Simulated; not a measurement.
# Heating and cooling a random packing of In11Si2Bi11

A packing of 24 atoms, thrown in at random and pushed apart as soft spheres with like charges further apart (11 Bi, 11 In, 2 Si) went through Langevin stages in a fixed cell of 29.60 Å³/atom, at one k point, without spin and with a Fermi–Dirac width of kT (0.05 eV at least). All numbers below come from an electronic-structure code, DFT PBE, scalar-relativistic, plane waves, PAW.

```csv
thermostat (K),duration (fs),friction (1/fs),cutoff (eV),mean T (K),mean P (GPa),mean square displacement (Å²)
1000,72,0.030,320,1256,6.4,0.06
1000,120,0.030,420,1089,4.7,0.09
720,120,0.030,420,780,4.3,0.07
500,138,0.030,420,687,3.4,0.08
300,177,0.030,420,339,2.8,0.04
```

Means run over the second half of a stage; pressure includes the kinetic part; displacements count from the stage's start, the atoms' common shift taken off. In so short a run the atoms moved about a bond length or less in the hot stages, so this is an annealed packing, not a quenched equilibrium liquid.

Cell and atoms were then relaxed on coarser meshes and computed once more: Settings: cutoff 420 eV, Γ-centred mesh 3×3×4 on the computed 24-atom cell, Gaussian smearing of 0.10 eV; no spin polarisation.

Question: What structure is left?

Answer: One draw of many: 31.03 Å³/atom with no gap on the mesh, 0.12 eV/atom above the elements' standard states (static lattices, no corrections for gases) (a random packing after short dynamics, relaxed).

Counting as bonded all pairs within 1.2 times the summed covalent radii:

```csv
atom → neighbour,mean count,mean length (Å),spread (Å)
Bi → Bi,1.82,3.32,0.14
Bi → In,3.27,3.24,0.12
Bi → Si,0.36,2.82,0.03
In → Bi,3.27,3.24,0.12
In → In,1.46,3.21,0.09
In → Si,0.27,2.88,0.07
Si → Bi,2.00,2.82,0.03
Si → In,1.50,2.88,0.07
Si → Si,1.00,2.40,0.00
```

Angles between all pairs of such bonds at an atom (mean ± spread): 103 ± 30° at Bi, 103 ± 26° at In, 106 ± 26° at Si.

```
CELL_PARAMETERS angstrom
9.83846 0.07087 -0.00620
0.03983 8.76827 0.66749
0.02519 0.64584 8.68296
ATOMIC_POSITIONS crystal
Bi 0.52224 0.78558 0.02620
Bi 0.61611 0.53000 0.43460
Bi 0.04211 0.73220 0.81520
Bi 0.93584 0.58799 0.39422
Bi 0.05252 0.24884 0.76499
Bi 0.88981 0.01682 0.54882
Bi 0.85397 0.08666 0.17881
Bi 0.25042 0.84429 0.48913
Bi 0.39212 0.23468 0.10314
Bi 0.28508 0.42423 0.54596
Bi 0.52744 0.96003 0.34200
In 0.15652 0.97106 0.05338
In 0.80287 0.47376 0.77522
In 0.64076 0.12267 0.90408
In 0.16083 0.17815 0.36939
In 0.83811 0.74594 0.07493
In 0.65158 0.78925 0.67457
In 0.24787 0.62420 0.19758
In 0.61473 0.19556 0.55474
In 0.34668 0.05135 0.74564
In 0.40226 0.53000 0.84187
In 0.67698 0.41999 0.11142
Si 0.13020 0.44972 0.97784
Si 0.97780 0.37550 0.19061
```

The final mesh leaves forces up to 0.26 eV/Å and stresses up to 0.4 GPa: the relaxation ran on a coarser mesh, so the cell's shape, its bonds and its energy belong partly to that mesh.

The relaxation stopped before its thresholds.

Spin-orbit coupling is left out, which matters for the bands of heavy elements.

Cost: 6 runs of about 82 core-minutes in all (earlier runs that led there not counted), on Arm Neoverse V1 (shared hosts).